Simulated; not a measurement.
## Al₂BSb₃ (ordering on zincblende) by several functionals

All numbers come from a plane-wave code. The cell comes from a prototype generator: it can be a known phase or a hypothetical one. No magnetic order is allowed.

Structure: an ordered 6-atom cell of Al₂BSb₃ on the zincblende lattice (P3m1), at its r2SCAN minimum. The symmetry is P3m1 (No. 156, trigonal); conventional cell a = 4.157 Å, c = 10.330 Å, 25.76 Å³ an atom. B has 4 Sb at 2.29–2.50 Å; Al has 4 Sb at 2.60–2.67 Å; Al has 4 Sb at 2.60–2.65 Å; Sb has 3 B at 2.50 Å and 1 Al at 2.67 Å; Sb has 4 Al at 2.60–2.65 Å; Sb has 1 B at 2.29 Å and 3 Al at 2.60 Å.

```xyz
6
Lattice="4.1570 0.0000 0.0000 -2.0785 3.6001 0.0000 0.0000 0.0000 10.3296" Properties=species:S:1:pos:R:3 pbc="T T T"
B     0.0000    0.0000    0.0439
Al    2.0785    1.2000    7.0069
Al    0.0000    2.4000    3.3435
Sb    2.0785    1.2000    9.6816
Sb    0.0000    2.4000    5.9963
Sb    0.0000    0.0000    2.3343
```

Relaxed lattice by functional, symmetry kept:
```
functional  k mesh  a (Å)   c (Å)  volume (Å³/atom)
       PBE   6×6×2  4.183  10.397             26.26
    r2SCAN   6×6×2  4.157  10.330             25.76
```

Band edges at fixed r2SCAN geometry:
```csv
level,k mesh,gap (eV),kind,edges,least direct gap (eV)
PBE,12×12×4,none (overlap 0.13),–,–,–
PBE+SOC,12×12×4,0.02,indirect,"(0, 0.083, 1/4) → A",0.10
r2SCAN,12×12×4,none (overlap 0.02),–,–,–
HSE06,6×6×2,0.18,direct,Γ,0.18
```
All runs use a smearing of 0.02 eV.
Wave cutoffs: 420 eV, 500 eV (r2SCAN).

The HSE06 gap is direct at Γ: 0.18 eV. The PBE+SOC gap is indirect, 0.02 eV (k = (0, 0.083, 1/4) to A), below the direct gap of 0.10 eV at A. (With 0.02 eV of smearing so small a gap leaves both edges partly filled, and it could close between the points sampled.)

The levels disagree on the kind of gap: direct with HSE06; indirect with PBE+SOC; no gap with PBE, r2SCAN.

Only the levels marked +SOC include spin-orbit coupling.

Overlapping bands make a metal at that level, for which these meshes are coarse; small forces, stresses and energy differences are uncertain. A small overlap in a semilocal functional can be an artefact that a hybrid or GW lifts.

Coordinates of k points refer to the reciprocal vectors of the primitive cell of the runs.

The meshes of the hybrids are coarse, so their gaps aren't converged to the digits shown.

Run times: 6 timed runs behind this (inputs of 6 atoms) needed 15 s to 2 min of wall time each (median 21 s), on 4 threads of Arm Neoverse V1. Among them: PBE relaxation, 15 s; PBE band structure, 17 s; r2SCAN single point, 19 s; r2SCAN relaxation, 23 s; HSE06 single point, 2 min. Launch command: `dft run input.yaml --threads 4 --pin off --max-ram 6451MiB --backend cpu --events-out ev --progress --plain --runs-dir out`. Each time covers all that its run computed. The hosts were shared, and the program was a development build.
